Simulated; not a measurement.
Method: DFT PBE, scalar-relativistic, plane waves, PAW. Cutoff 420 eV, Γ-centred meshes of about 0.25 Å⁻¹ or finer for metals and 0.3 Å⁻¹ for insulators (2π included), Gaussian smearing. No spin polarisation.

Temperature and zero-point effects are left out.

Two relaxed structures of SiB5:

1.

```yaml
crystal:
  lattice:
    - [4.31972, -2.98708, 0.00000]
    - [4.31972, 2.98708, 0.00000]
    - [-3.01067, 0.00000, 4.19059]
  atoms:
    - { symbol: Si, position: [0.71358, 0.71358, 0.89685] }
    - { symbol: Si, position: [0.28642, 0.28642, 0.10315] }
    - { symbol: B, position: [0.00097, 0.00097, 0.66460] }
    - { symbol: B, position: [0.99903, 0.99903, 0.33540] }
    - { symbol: B, position: [0.01437, 0.33705, 0.34272] }
    - { symbol: B, position: [0.98563, 0.66295, 0.65728] }
    - { symbol: B, position: [0.66295, 0.98563, 0.65728] }
    - { symbol: B, position: [0.33705, 0.01437, 0.34272] }
    - { symbol: B, position: [0.82774, 0.30119, 0.92361] }
    - { symbol: B, position: [0.30119, 0.82774, 0.92361] }
    - { symbol: B, position: [0.69881, 0.17226, 0.07639] }
    - { symbol: B, position: [0.17226, 0.69881, 0.07639] }
```

2.

```yaml
crystal:
  lattice:
    - [5.04949, -2.42400, 0.00000]
    - [5.04949, 2.42400, 0.00000]
    - [-3.00415, 0.00000, 4.72823]
  atoms:
    - { symbol: Si, position: [0.00129, 0.00129, 0.29668] }
    - { symbol: Si, position: [0.99871, 0.99871, 0.70332] }
    - { symbol: B, position: [0.37722, 0.02462, 0.06675] }
    - { symbol: B, position: [0.62277, 0.97538, 0.93325] }
    - { symbol: B, position: [0.97538, 0.62277, 0.93325] }
    - { symbol: B, position: [0.02462, 0.37722, 0.06675] }
    - { symbol: B, position: [0.76658, 0.76658, 0.63844] }
    - { symbol: B, position: [0.23342, 0.23342, 0.36156] }
    - { symbol: B, position: [0.46930, 0.83182, 0.30503] }
    - { symbol: B, position: [0.83182, 0.46930, 0.30503] }
    - { symbol: B, position: [0.16818, 0.53070, 0.69497] }
    - { symbol: B, position: [0.53070, 0.16818, 0.69497] }
```

Problem. Which would you expect to be lower, and how large is the difference?

Solution. Cell 1 is lower, by 212 meV/atom. Cell 1 has space group C2/m (No. 12), 9.0 Å³/atom and no gap on its mesh; cell 2 has space group C2/m (No. 12), 9.6 Å³/atom and no gap. Counting B atoms around Si (those within 1.25 times the shortest such distance or 1.15 times the sum of covalent radii, 1.27 where that leaves under three), cell 1 has Si 7 and cell 2 has Si 5. Cell 1 holds B–B bonds in all directions (shortest 1.69 Å); cell 2 holds Si–Si pairs (shortest 2.29 Å) and B–B nets (shortest 1.69 Å). The denser one is the lower, and pressure would at first widen the difference. Even the lower one lies +0.12 eV/atom against the reference forms of the elements (uncorrected), so neither is stable at this level. Both come from trial cells of a structure search.

With atoms moved at random, cell 1 came back. Cell 2 had no clear such test and can be a saddle point.

Wall-clock times, where recorded: PBE cell relaxation (2 runs, 12 atoms), 3.6 to 4.5 min each on one thread; PBE phonon run, 8 min on 3 threads. They ran on AMD EPYC 7R43 (Zen 3). Launch command of the longest: `dft run input.yaml --threads 3 --pin off --max-ram 7680MiB --backend cpu --events-out ev --progress --plain --runs-dir out`. Each time covers all that its run computed. The hosts were shared, and the program was a development build.
